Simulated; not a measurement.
An input:

```yaml
crystal:
  lattice:
    - [-1.3807996972, 1.3807996972, 1.3807996972]
    - [1.3807996972, -1.3807996972, 1.3807996972]
    - [1.3807996972, 1.3807996972, -1.3807996972]
  atoms:
    - { symbol: Fe, position: [0.0, 0.0, 0.0] }
hamiltonian:
  xc: pbe
  pseudopotentials:
    kind: paw
    paw:
      Fe: "pseudopotentials/Fe.paw"
basis:
  ecutwfc: 420
  fft_grid_basis: typed
kpoints:
  mp_grid: { grid: [8, 8, 8], shift: [0, 0, 0] }
magnetization:
  spin_polarized: false
scf:
  occupations: { method: fermi_dirac, width: 0.1 }
  lower_state_search: "off"
output:
  stress: true
  write_density: true
  write_potential: true
  elf: true
  volumetric_format: npy
```

and its output:

```
Engine: dft, x86_64-unknown-linux-gnu
Pseudopotentials: kind: paw
Pseudopotential: Fe, paw, valence charge 16, recommended cutoff 420 eV (normal) 
Functional definition: PBE
  parameter kappa = 0.804
  parameter beta = 0.06672455060314922
  exchange = pbe_x(kappa = kappa, mu = beta*pi^2/3)
  correlation = pbe_c(beta = beta)
Crystal: 1 atoms, lattice volume = 10.531 Å³
Basis set: ecut = 420 eV, 201 PW (Γ)
Bands: 12, of which v1, the nominal top of the filled ones, is band 8 counted from 1 (7 counted from 0)
Symmetry: 48 space group operations
Space group: Im-3m (ITA 229), of the structure as read, at distance tolerance 2.2e-5 Å
k-points: 29 of 512
Non-local potential: Fe, projectors of the file, l = 0: 3, l = 1: 2, l = 2: 3, l = 3: 1
PAW form: soft (Blöchl's): semilocal exchange-correlation on the pseudo side does not see the compensation charge
PAW one-centre angular grid: Fe, 590 points (default); XC on 64 Gauss nodes
Initial density: superposition of atomic densities (neutral atoms: chi_scale 0, normalization atom), corrected by the library's trained network
Initial wavefunctions: pseudopotential atomic-orbital guess
Functional: x = pbe(κ = 0.804, μ = 0.2195149727645171), c = pbe(β = 0.06672455060314922)
SCF iter   1: F=—  HF=-4480.073430 eV  |F-HF|=—  |Δ(HF+E_count)|=         —  Δρ=2.98e-3  dr2=2.15e-4  ethr=1.77e-3  ⟨swp⟩=4.8  Hψ=1811  notcnv=0
SCF iter   2: F=—  HF=-4480.073450 eV  |F-HF|=—  |Δ(HF+E_count)|=   2.05e-5  Δρ=1.44e-3  dr2=3.46e-5  ethr=1.35e-6  ⟨swp⟩=2.6  Hψ=819  notcnv=0
SCF iter   3: F=—  HF=-4480.073459 eV  |F-HF|=—  |Δ(HF+E_count)|=   8.79e-6  Δρ=2.19e-4  dr2=1.78e-6  ethr=2.16e-7  ⟨swp⟩=2.1  Hψ=498  notcnv=0
iter 4 did not close the SCF: its close was put off for the readings that it lacked (scf_convergence_deferred on its scf_iter line)
SCF iter   4: F=-4480.073459 eV  HF=-4480.073459 eV  |F-HF|=7.33e-8  |Δ(HF+E_count)|=   2.24e-7  Δρ=3.75e-5  dr2=8.96e-8  ethr=1.11e-8  ⟨swp⟩=2.7  Hψ=648  notcnv=0
iter 5 did not close the SCF: its close was put off for the readings that it lacked (scf_convergence_deferred on its scf_iter line)
SCF iter   5: F=-4480.073459 eV  HF=-4480.073459 eV  |F-HF|=5.34e-10  |Δ(HF+E_count)|=   2.22e-8  Δρ=4.86e-6  dr2=1.19e-9  ethr=5.60e-10  ⟨swp⟩=2.4  Hψ=462  notcnv=0
SCF iter   6: F=-4480.073459 eV  HF=-4480.073459 eV  |F-HF|=0.00e0  |Δ(HF+E_count)|=  9.19e-11  Δρ=2.43e-7  dr2=1.04e-12  ethr=7.44e-12  ⟨swp⟩=4.5  Hψ=1799  notcnv=0
SCF 1 converged in 6 iterations: F = -4480.073459 eV  dr2 = 1.04e-12
SCF converged after 6 iterations
Free energy (F): -4480.073459 eV
Harris-Foulkes:  -4480.073459 eV  (|F-HF|=0.00e0)
Internal energy: -4479.972069 eV  (E = F + TS)
E sigma→0 (E₀):  -4480.022764 eV
Entropy (-TS):   -0.101390 eV (-101.390 meV/atom)
Fermi energy:    20.467417 eV
--- Per-component energies (eV) ---
  E_band       = -186.212622
  E_kinetic    = 353.998103
  E_local      = -1967.858942  (includes V_loc(G=0)·N_el)
  E_nonlocal   = 215.033959
  E_hartree    = 830.899185
  E_xc         = -118.945058
  E_vxc        = -153.254762  (∫ρ·V_xc dr)
  E_paw        = -1364.192722  (= ΣΔE_a)
  E_vpaw       = -295.930428  (= ΣTr[D̂ρ^β])
  E_aug_tail   = 0.001075  (compensation charges beyond the density's cutoff)
  E_ewald      = -2428.907670
  E_smearing   = -0.101390  (= −TS)
  E_closure    = -0.000000  (closes the sum)
  Σ components = -4480.073459   (vs F -4480.073459, Δ=0.00e0)
--- Stress (GPa, compression-positive) ---
       -0.172496      -0.000000       0.000000
        0.000000      -0.172496      -0.000000
       -0.000000       0.000000      -0.172496
  P = ⅓ Tr σ = -0.1725 GPa (-1.725 kbar)
--- Band table (eV; the first three rows and the last of 29) ---
  k-point 0: bands = ["-66.7751", "-32.5066", "-32.5066", "-32.5066", "11.4266", "18.6502", "18.6502", "18.6502", "20.4093", "20.4093", "45.2792", "45.2792"]
  k-point 1: bands = ["-66.7586", "-32.5903", "-32.5337", "-32.5067", "12.1062", "18.4432", "18.6043", "19.0446", "20.2237", "20.4280", "42.4815", "44.4787"]
  k-point 2: bands = ["-66.7186", "-32.7892", "-32.5987", "-32.5071", "13.8603", "17.9665", "18.4135", "20.0784", "20.1344", "20.4982", "37.1314", "41.9922"]
  k-point 28: bands = ["-66.5813", "-32.9016", "-32.9016", "-32.9016", "15.7602", "15.7602", "21.4991", "21.4991", "21.4991", "30.8332", "30.8332", "30.8332"]
```

Launched by

```sh
dft run input.yaml --threads 1 --pin off --max-ram 3584MiB --backend cpu --events-out ev --progress --plain --runs-dir out
```

On 1 thread of Intel(R) Xeon(R) Platinum 8259CL CPU @ 2.50GHz (Skylake/Cascade Lake) (shared host) this took about 0.89 s of wall time and 0.88 s of CPU time.
